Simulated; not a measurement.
The calculation used an electronic-structure code, DFT PBE, scalar-relativistic, plane waves, PAW. Settings: cutoff 420 eV, Γ-centred meshes spaced at most about 0.3 Å⁻¹, and about 0.25 Å⁻¹ or finer for metals (2π included), Gaussian smearing. No spin polarisation.

Each guess is relaxed in cell and atoms at zero pressure, on a coarse mesh first where it starts far from rest and then on a converged one. The steps can't lower the symmetry of the start, but it can rise. Energies are static (0 K, no zero-point motion).

Two unrelaxed guesses for La3O:

A.

Space group P6_3/mcm (No. 193). a = 6.858 Å, b = 6.858 Å, c = 6.677 Å, α = 90.00°, β = 90.00°, γ = 120.00°
| atom | site | symmetry | x | y | z |
| --- | --- | --- | --- | --- | --- |
| La | 6g | m2m | 0.2600 | 0.0000 | 0.2500 |
| O | 2b | -3.m | 0.0000 | 0.0000 | 0.0000 |

B.

Space group Fm-3m (No. 225). a = 7.303 Å, b = 7.303 Å, c = 7.303 Å, α = 90.00°, β = 90.00°, γ = 90.00°
```json
{"atom": "La", "site": "8c", "symmetry": "-43m", "x": "0.2500", "y": "0.7500", "z": "0.7500"}
{"atom": "La", "site": "4b", "symmetry": "m-3m", "x": "0.5000", "y": "0.0000", "z": "0.0000"}
{"atom": "O", "site": "4a", "symmetry": "m-3m", "x": "0.0000", "y": "0.0000", "z": "0.0000"}
```

Question: Where do they end, and which end is lower?

Answer: A ends lower, by 1.34 eV/atom. A: P6_3/mcm at 34.0 Å³/atom → P6_3/mcm at 28.9 Å³/atom; B: Fm-3m at 24.3 Å³/atom → Fm-3m (BiF3 (D0_3) type) at 24.2 Å³/atom. Counting La atoms around O (those within 1.25 times the shortest such distance or 1.15 times the sum of covalent radii; a plus sign parts nearer from farther groups), the end of A has O 6 and the end of B has O 8+6. End of A. Conventional cell: a = 6.744 Å, c = 5.876 Å. La is surrounded by 2 O at 2.57 Å and 12 La at 3.62–4.01 Å; O is surrounded by 6 La at 2.57 Å and 2 O at 2.94 Å. End of B. Conventional cell: a = 7.284 Å. La on a site of symmetry -43m is surrounded by 4 La at 3.15 Å, 4 O at 3.15 Å and 6 La at 3.64 Å; La on a site of symmetry m-3m is surrounded by 8 La at 3.15 Å and 6 O at 3.64 Å; around O lie 8 La at 3.15 Å and 6 La at 3.64 Å.

Ends held by symmetry can be saddle points. In Fm-3m an odd number of electrons in the primitive cell allows no gap without spin; a larger cell or a magnetic state could open one. A magnetic state wasn't ruled out in cells without spin, among them Fm-3m.
